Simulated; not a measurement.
# A series in temperature on LiCl

All results are calculated. Harmonic vibrational free energy, entropy and heat capacity at constant volume, per atom, from the force constants of a q mesh, imaginary modes left out; plane waves with PAW datasets, Gamma-centred k mesh.

Structure of every row (space group P6_3mc, No. 186):
```
LiCl
1.0
      3.9082     0.0000     0.0000
     -1.9541     3.3846     0.0000
      0.0000     0.0000    19.0358
Li Cl
6 6
Direct
  0.00000 0.00000 0.18757
  0.00000 0.00000 0.68757
  0.33333 0.66667 0.52058
  0.66667 0.33333 0.02058
  0.33333 0.66667 0.85351
  0.66667 0.33333 0.35351
  0.00000 0.00000 0.31282
  0.00000 0.00000 0.81282
  0.33333 0.66667 0.97926
  0.66667 0.33333 0.47926
  0.33333 0.66667 0.64626
  0.66667 0.33333 0.14626
```

Settings of every row: functional PBE; dispersion none; spin none; wave cutoff 420 eV; k mesh 6x6x2; occupations fixed; smearing width 0 eV; pressure 0 GPa; phonon method linear response; q mesh 2x2x1.

Limits: coarse q mesh; phonon interpolation lacks quadrupole term; the cell comes from a prototype or a list of computed structures and needn't be the stable phase.

| row | temperature (K) | phonon entropy (kB/atom) | phonon heat capacity (kB/atom) | phonon free energy (meV/atom) |
| --- | --- | --- | --- | --- |
| 1 | 200 | 2.477 | 2.374 | 21.7 |
| 2 | 300 | 3.508 | 2.684 | -4.3 |
| 3 | 400 | 4.3 | 2.813 | -38.1 |
| 4 | 500 | 4.936 | 2.878 | -78 |
| 5 | 600 | 5.464 | 2.914 | -122.9 |
| 6 | 700 | ? | ? | ? |
| 7 | 800 | 6.308 | 2.951 | -224.7 |
| 8 | 900 | 6.656 | 2.961 | -280.5 |
| 9 | 1000 | 6.969 | 2.968 | -339.3 |

Question: what phonon entropy and phonon heat capacity should row 6 give?

Worked fit of phonon entropy. Entropy rises as the heat capacity times the change of ln T, so take t = ln(T / 300 K). The shown rows have t = -0.4055, 0, 0.2877, 0.5108, 0.6931, 0.9808, 1.0986, 1.204. Least squares give phonon entropy = 3.5238 + 2.66951 × t + 0.16566 × t² kB/atom; a straight line predicts inner rows, each left out in turn, worse (root mean square 0.041 against 0.012 kB/atom). The rows lie off it by 0.008, -0.016, -0.006, 0.005, 0.010, 0.007, 0.000, -0.009 (root mean square 0.0087 kB/atom), a smooth pattern that one more power would take up: the form is only approximate. The slope at t = 0, 2.67 kB/atom, estimates the heat capacity at 300 K. The withheld row has t = 0.8473, so the fit gives 3.5238 + 2.66951 × (0.8473) + 0.16566 × (0.8473)² = 5.905 kB/atom.

The calculation gave 5.915 kB/atom. The fit lies 0.010 kB/atom (0.22 % of the column's range) below it; its largest miss of a shown row is 0.016 kB/atom.

Worked fit of phonon heat capacity. At high temperature a harmonic heat capacity falls short of its limit by a term in 1/T², so take t = (100 K / T)². The shown rows have t = 0.25, 0.11111, 0.0625, 0.04, 0.02778, 0.01562, 0.01235, 0.01. Least squares give phonon heat capacity = 2.9988 − 3.1119 × t + 2.453 × t² kB/atom; a straight line predicts inner rows, each left out in turn, worse (root mean square 0.014 against 0.00097 kB/atom). The rows lie off it by 0.000, 0.001, -0.001, 0.000, 0.000, 0.000, 0.000, 0.000. The constant, 2.9988 kB/atom, is to be held against the harmonic limit of 3 k_B an atom. The withheld row has t = 0.02041, so the fit gives 2.9988 − 3.1119 × (0.02041) + 2.453 × (0.02041)² = 2.936 kB/atom.

The calculation gave 2.936 kB/atom. The fit meets it to the printed digit.

The other values of row 6: phonon free energy -172 meV/atom.

Run time: the PBE phonon run behind this took 15 min (wall time) on one thread of Arm Neoverse V2, with a peak memory of 1.4 GiB. Launch command: `dft run input.yaml --threads 1 --pin off --max-ram 2560MiB --backend cpu --events-out ev --progress --plain --runs-dir out`. The host was shared with other jobs. The program was a development build.
